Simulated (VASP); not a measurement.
# MoSe2 (P-3m1) in VASP: a series of runs, part 2 of 2

VASP 6.6.1. The steps go on from the part before.

### 4 Single point, PBE+U, collinear spin, antiferromagnetic start

INCAR reads:

```
SYSTEM = MoSe2
PREC = Accurate
ENCUT = 520
EDIFF = 1E-6
ISMEAR = 0
SIGMA = 0.05
LREAL = .FALSE.
LASPH = .TRUE.
NELM = 80
ALGO = Fast
ISIF = 2
LWAVE = .FALSE.
LCHARG = .FALSE.
ISPIN = 2
MAGMOM = 1 -1 0 0 0 0
LORBIT = 11
LMAXMIX = 4
LDAU = .TRUE.
LDAUTYPE = 2
LDAUL = 2 -1
LDAUU = 3 0
LDAUJ = 0 0
LDAUPRINT = 1
GGA = PE
```

KPOINTS reads:

```
regular mesh
0
G
  5 5 5
  0 0 0
```

POSCAR reads:

```
MoSe2
1.0
   -1.8746360000      3.2469647900      6.0483538800
    3.7492719900      0.0000000000      6.0483538800
    1.8746359900      3.2469647900      0.0000000000
Mo Se
2 4
Direct
    0.0000000000      0.0000000000      0.0000000000
    0.5000000000      0.5000000000      0.5000000000
    0.2926666667      0.9593333333      0.3740000000
    0.7926666667      0.4593333333      0.8740000000
    0.2073333333      0.5406666667      0.1260000000
    0.7073333333      0.0406666667      0.6260000000
```

Potentials or basis: VASP PAW PBE potentials, release 64 (Mo_sv, Se).

On the command line:

```sh
> cat potpaw_PBE.64/Mo_sv/POTCAR potpaw_PBE.64/Se/POTCAR > POTCAR
> mpirun -np 1 vasp_std > vasp.out
```

OUTCAR:

```text
SYSTEM = MoSe2
   PREC = Accurate
   ENCUT = 520
   EDIFF = 1E-6
   ISMEAR = 0
   LREAL = .FALSE.
   LASPH = .TRUE.
   NELM = 80
   ISIF = 2
   ISPIN = 2
   LORBIT = 11
   GGA = PE

 ion  position               nearest neighbor table
   1  0.000  0.000  0.000-   6 2.65   3 2.65   6 2.65   3 2.65   4 2.65   5 2.65
   2  0.500  0.500  0.500-   5 2.65   4 2.65   5 2.65   4 2.65   6 2.65   3 2.65
   3  0.293  0.959  0.374-   1 2.65   1 2.65   2 2.65
   4  0.793  0.459  0.874-   2 2.65   2 2.65   1 2.65
   5  0.207  0.541  0.126-   2 2.65   2 2.65   1 2.65
   6  0.707  0.041  0.626-   1 2.65   1 2.65   2 2.65

  LATTYP: Found a body centered orthorhombic cell.
 ALAT       =     3.7492719883
 B/A-ratio  =     1.7320508096
 C/A-ratio  =     3.2264151008

  Lattice vectors:

 A1 = (  -3.7492719900,   0.0000000000,   6.0483538800)
 A2 = (   3.7492719900,   0.0000000000,   6.0483538800)
 A3 = (  -1.8746360000,   3.2469647900,  -6.0483538800)

Analysis of symmetry for initial positions (statically):
=====================================================================
 Subroutine PRICEL returns following result:

  LATTYP: Found a hexagonal cell.
 ALAT       =     3.7492719883
 C/A-ratio  =     1.6132075504
[... 12 lines left out ...]
 Subroutine GETGRP returns: Found  4 space group operations
 (whereof  4 operations were pure point group operations)
 out of a pool of  8 trial point group operations.

The static configuration has the point symmetry C_2h.

Analysis of symmetry for dynamics (positions and initial velocities):
=====================================================================
 Subroutine PRICEL returns following result:

  LATTYP: Found a hexagonal cell.
 ALAT       =     3.7492719883
 C/A-ratio  =     1.6132075504
[... 260 lines left out ...]
  ext. energy  EPLUGINS =         0.00000000
  ---------------------------------------------------
  free energy    TOTEN  =       -31.62110937 eV

  energy without entropy =      -31.61638726  energy(sigma->0) =      -31.61874831

 E-fermi :   4.1040     XC(G=0):  -9.7164

 val. band max:        4.0958565579   @ k =   0.4000   0.2000  -0.0000
 cond. band min:       4.1072122053   @ k =   0.2000   0.2000   0.0000
 fundamental gap:      0.0113556474
 Fermi energy:         4.1039686538

 spin component 1

 k-point     1 :       0.0000    0.0000    0.0000
  band No.  band energies     occupation
      1     -57.6863      1.00000
      2     -56.2806      1.00000
      3     -31.9199      1.00000
      4     -31.7787      1.00000
      5     -31.7455      1.00000
      6     -30.4113      1.00000
[... 1625 lines left out ...]
     30       6.6864      0.00000
     31       6.9429      0.00000

 [... further k-points ...]

------------------------ aborting loop because EDIFF is reached ----------------------------------------

  FORCE on cell =-STRESS in cart. coord.  units (eV):
  Direction    XX          YY          ZZ          XY          YZ          ZX
  --------------------------------------------------------------------------------------
  -------------------------------------------------------------------------------------
  Total       -4.4318771     -2.5930768     -0.3389008      1.5924478     -0.1222684      0.2118121
  in kB      -48.2177098    -28.2120245     -3.6871555     17.3254317     -1.3302494      2.3044622
  external PRESSURE =     -26.7056299 kB  Pullay stress =       0.0000000 kB

 VOLUME and BASIS-vectors are now :
 -----------------------------------------------------------------------------
  energy-cutoff  :      520.00
  volume of cell :      147.26
      direct lattice vectors                 reciprocal lattice vectors
    -1.874636000  3.246964790  6.048353880    -0.133359223  0.076994983  0.082667121
     3.749271990  0.000000000  6.048353880     0.133359223 -0.076994983  0.082667121
     1.874635990  3.246964790  0.000000000     0.133359223  0.230984950 -0.082667121

 POSITION                                       TOTAL-FORCE (eV/Angst)
 -----------------------------------------------------------------------------------
      0.00000      0.00000      0.00000         0.000000      0.000000      0.000000
      1.87464      3.24696      6.04835         0.000000      0.000000      0.000000
      3.74927      2.16464      7.57254         0.075814     -0.043771     -0.094589
      1.87464      5.41161      7.57254         0.075814     -0.043771     -0.094589
      1.87464      1.08232      4.52417        -0.075814      0.043771      0.094589
     -0.00000      4.32929      4.52417        -0.075814      0.043771      0.094589
 -----------------------------------------------------------------------------------
    total drift:                                0.000000      0.000000      0.000000

  FREE ENERGIE OF THE ION-ELECTRON SYSTEM (eV)
  ---------------------------------------------------
  free  energy   TOTEN  =       -31.6211093673 eV

  energy  without entropy=      -31.6163872607  energy(sigma->0) =      -31.61874831

 total charge

# of ion       s       p       d       tot
------------------------------------------
    1        2.265   6.131   3.704  12.100
    2        2.265   6.131   3.704  12.100
    3        1.472   2.305   0.036   3.813
    4        1.472   2.305   0.036   3.813
    5        1.472   2.305   0.036   3.813
    6        1.472   2.305   0.036   3.813
--------------------------------------------------
tot         10.419  21.481   7.552  39.452

 magnetization (x)

# of ion       s       p       d       tot
------------------------------------------
    1        0.024   0.028   2.097   2.149
    2       -0.024  -0.028  -2.097  -2.149
    3        0.000  -0.007   0.003  -0.004
    4       -0.000   0.007  -0.003   0.004
    5       -0.000   0.007  -0.003   0.004
    6        0.000  -0.007   0.003  -0.004
--------------------------------------------------
tot          0.000   0.000   0.000   0.000
```

What came out:

| Item | Value |
| --- | --- |
| Free energy | -31.6211 eV |
| Pressure | -2.7 GPa |
| Largest force | 0.129 eV/Å |
| Band gap on the k mesh | none (metal or under the smearing width) |
| Net moment | 0.00 μB per cell |
| Site moments | Mo +2.15, -2.15; Se -0.00, +0.00 μB |
| Valence electrons inside the program's atomic spheres | Mo 12.10; Se 3.81 |

Forces in eV/Å, atoms in the order of the input:
```
Mo   0.000  0.000  0.000
Mo   0.000  0.000  0.000
Se   0.076 -0.044 -0.095
Se   0.076 -0.044 -0.095
Se  -0.076  0.044  0.095
Se  -0.076  0.044  0.095
```

Stress tensor (GPa, compression positive):
```
-4.82  1.73  0.23
 1.73 -2.82 -0.13
 0.23 -0.13 -0.37
```

Levels at points of the mesh, in eV from the Fermi level:
Spin up:
| k point | band 23 | band 24 | band 25 | band 26 | band 27 | band 28 | band 29 | band 30 |
| --- | --- | --- | --- | --- | --- | --- | --- | --- |
| (0.00, 0.00, 0.00) | -0.86 | -0.70 | 0.06 | 0.07 | 0.25 | 1.47 | 1.92 | 2.40 |
Spin down:
| k point | band 24 | band 25 | band 26 | band 27 | band 28 | band 29 |
| --- | --- | --- | --- | --- | --- | --- |
| (0.00, 0.00, 0.00) | -0.70 | 0.06 | 0.07 | 0.25 | 1.47 | 1.92 |

Eigenvalues of the final occupation matrices:
```csv
site,spin,trace,eigenvalues
site 1 d,1,2.93,0.37 0.40 0.63 0.70 0.82
site 1 d,2,0.82,0.07 0.07 0.07 0.30 0.31
site 2 d,1,0.82,0.07 0.07 0.07 0.30 0.31
site 2 d,2,2.93,0.37 0.40 0.63 0.70 0.82
```

The state reached can hang on the start; a lower one may exist.

### 5 The runs side by side

```csv
spin,U,fixed moment (μB),k mesh,further INCAR settings,supercell matrix,gap on the mesh (eV),pressure (GPa),moment (μB),largest force (eV/Å)
"collinear, ferromagnetic start",Mo d U = 5 eV,3,6 × 6 × 3,ALGO = Fast; EDIFF = 1e-07; NBANDS = 24,-,-,1.8,3.00,0.20
"collinear, ferromagnetic start",Mo d U = 3 eV,-,6 × 6 × 3,ALGO = Normal; EDIFF = 1e-07,-,none,-1.8,2.02,0.16
"collinear, antiferromagnetic start",Mo d U = 3 eV,-,5 × 5 × 5,ALGO = Fast; EDIFF = 1e-06,"[0, 1, 1, 1, 0, 1, 1, 1, 0]",none,-2.7,0.00,0.13
```

Alike in all rows: task single point; level PBE+U; potentials or basis VASP PAW PBE potentials, release 64 (Mo_sv, Se); cell as given; cutoff (eV) 520; smearing gaussian 0.05 eV.

Caveats: this functional lacks dispersion, which binds the layers, so the pressure and a relaxed spacing across them are unreliable (some runs); the moment is held away from its start (some runs); the total moment is fixed, so each spin has its own Fermi level (some runs).

Total energies depend on the potentials used, so only differences within one code and one set of settings carry meaning.
